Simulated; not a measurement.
Stackings of close-packed layers of KH (capitals for K, lower case for the other element), each relaxed to a stress under 0.05 GPa; energies count from the stacking AcBaCb (Fm-3m).

Method: DFT PBE, scalar-relativistic, plane waves, PAW.

Cutoff 420 eV, Gaussian smearing of 0.02 eV, energies at zero smearing, symmetry of each start kept, no spin polarisation.

| start | atoms | k mesh | excess energy (meV/atom) | spacing of like layers (Å) | a (Å) | gap on the mesh (eV) |
| --- | --- | --- | --- | --- | --- | --- |
| AbAc | 4 | 9×9×6 | 35.6 | 3.467 | 3.924 | 3.40 |
| AcBc | 4 | 9×9×6 | 26.5 | 3.426 | 3.929 | 3.12 |
| AcBcAbCb | 8 | 9×9×3 | 14.3 | 3.370 | 3.973 | 3.27 |
| AcBaCbAbCaBc | 12 | 9×9×2 | 9.7 | 3.342 | 3.992 | 3.32 |
| AcBaCbAbCb | 10 | 9×9×3 | 11.5 | 3.349 | 3.987 | 3.33 |

An odd mesh misses points on the zone edge, so a gap read on it can be too wide.

Cost: 6 timed runs behind this (PBE cell relaxation; inputs of 4 to 12 atoms) took 9.6 to 42 s of wall time each (median 13 s), on one thread of Intel Xeon 6975P-C (Granite Rapids). The hosts were shared, and the program was a development build.
